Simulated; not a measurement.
# Structure search for ScTiTe3

These are results of DFT PBE, scalar-relativistic, plane waves, PAW, not measurements. Settings: cutoff 420 eV, Γ-centred meshes spaced at most about 0.3 Å⁻¹, and about 0.25 Å⁻¹ or finer for metals (2π included), Gaussian smearing. Spin is collinear.

Energies over the elements count from the elements' standard structures at the same level, with no fitted energy shifts.

Temperature and zero-point effects are left out. Only the structures computed here compete, so a lower one can exist. The k mesh leaves some 4 meV/atom of noise in the energy of each metallic cell. No dispersion correction is applied, so the spacing and binding between layers, chains or molecules are poorly described (R3m, P3m1), and this can change margins and order among such cells. Spin–orbit coupling, which can matter for Te, is left out. The reference form of Te is held partly by dispersion forces, which this level lacks. The magnetic state reached may not be the lowest.

Invented guesses were relaxed alike, and ends that match in structure, energy and magnetic state were merged. ΔE counts from the first row. Coordination counts Te atoms around Sc and Ti (those within 1.25 times the shortest such distance or 1.15 times the sum of covalent radii, 1.27 where that leaves under three; a plus sign parts nearer from farther groups; the shortest distance is added where it exceeds 1.18 times the sum of covalent radii). The ends were matched against large subsets of the Crystallography Open Database and the Materials Project, so a missing match doesn't prove that a structure is unreported.

```csv
#,reached from,type and space group,atoms,Å³/atom,coordination,ΔE (meV/atom),gap on mesh (eV),moments,in databases
1,a cell proposed by chemical analogy,R-3 (No. 148),10,28.2,"Sc 6, Ti 6",0,0.00,"parallel, 0.4 μB",no match
2,a cell proposed by chemical analogy,R-3 (No. 148),10,28.3,"Sc 6, Ti 6",47,0.00,"parallel, 0.7 μB",no match
3,a cell proposed by chemical analogy,R3m (No. 160),5,29.0,"Sc 6, Ti 6",82,0.00,"parallel, 0.7 μB",no match
4,a cell proposed by chemical analogy,P3m1 (No. 156),5,30.1,"Sc 6, Ti 6",85,0.00,"parallel, 0.7 μB",no match
5,a cell proposed by chemical analogy,Cmcm (No. 63),10,26.2,"Sc 6+2, Ti 6",108,0.00,"parallel, 0.7 μB",no match
6,PrCoO3 type (Pm-3m),"cubic perovskite, Pm-3m (No. 221)",5,30.3,"Sc 12 from 3.8 Å, Ti 6",791,0.00,"parallel, 0.6 μB",no match
7,random cell,R-3m (No. 166),5,32.7,"Sc 6, Ti 6",951,0.00,"parallel, 2.1 μB",no match
```

The lowest: Space group R-3 (No. 148), trigonal, a = 6.925 Å, c = 20.352 Å. Around Sc on its first site lie 6 Te at 2.90 Å and 2 Ti at 3.31 Å; Sc on its second site is surrounded by 6 Te at 2.89 Å; around Ti lie 6 Te at 2.83–2.84 Å and 1 Sc at 3.31 Å; Te is surrounded by 2 Ti at 2.83–2.84 Å and 2 Sc at 2.89–2.90 Å. Its energy over the elements is −0.95 eV/atom. A negative formation energy is needed for stability but isn't enough: competing phases decide. An observed structure of this formula, if there is one, may be missing.

Space group R-3:H (No. 148). a = 6.925 Å, b = 6.925 Å, c = 20.352 Å, α = 90.00°, β = 90.00°, γ = 120.00°
```tsv
atom	site	symmetry	x	y	z
Sc	3a	-3.	0.0000	0.0000	0.0000
Sc	3b	-3.	0.3333	0.6667	0.1667
Ti	6c	3.	0.6667	0.3333	0.1705
Te	18f	1	0.9887	0.6572	0.0842
```

The second: Space group R-3 (No. 148), trigonal, a = 7.073 Å, c = 19.613 Å. Around Sc lie 6 Te at 2.92 Å and 1 Ti at 3.25 Å; around Ti lie 6 Te at 2.81–2.83 Å and 1 Sc at 3.25 Å; Te is surrounded by 2 Ti at 2.81–2.83 Å and 2 Sc at 2.92 Å. Counting Te atoms around Sc and Ti, the first and the second both have Sc 6, Ti 6. Cells relaxed within their symmetry can be saddle points.

```cif
data_structure
_symmetry_space_group_name_H-M 'R-3:H'
_symmetry_Int_Tables_number 148
_cell_length_a 7.0732
_cell_length_b 7.0732
_cell_length_c 19.6131
_cell_angle_alpha 90.000
_cell_angle_beta 90.000
_cell_angle_gamma 120.000
_cell_volume 849.80
loop_
_atom_site_label
_atom_site_type_symbol
_atom_site_symmetry_multiplicity
_atom_site_Wyckoff_symbol
_atom_site_fract_x
_atom_site_fract_y
_atom_site_fract_z
_atom_site_occupancy
Sc1 Sc 6 c 0.33333 0.66667 0.00131 1
Ti1 Ti 6 c 0.00000 0.00000 0.16880 1
Te1 Te 18 f 0.33136 0.32774 0.08657 1
```

Some structure types and database cells were kept out of the candidates from the start, so a known form may be missing.
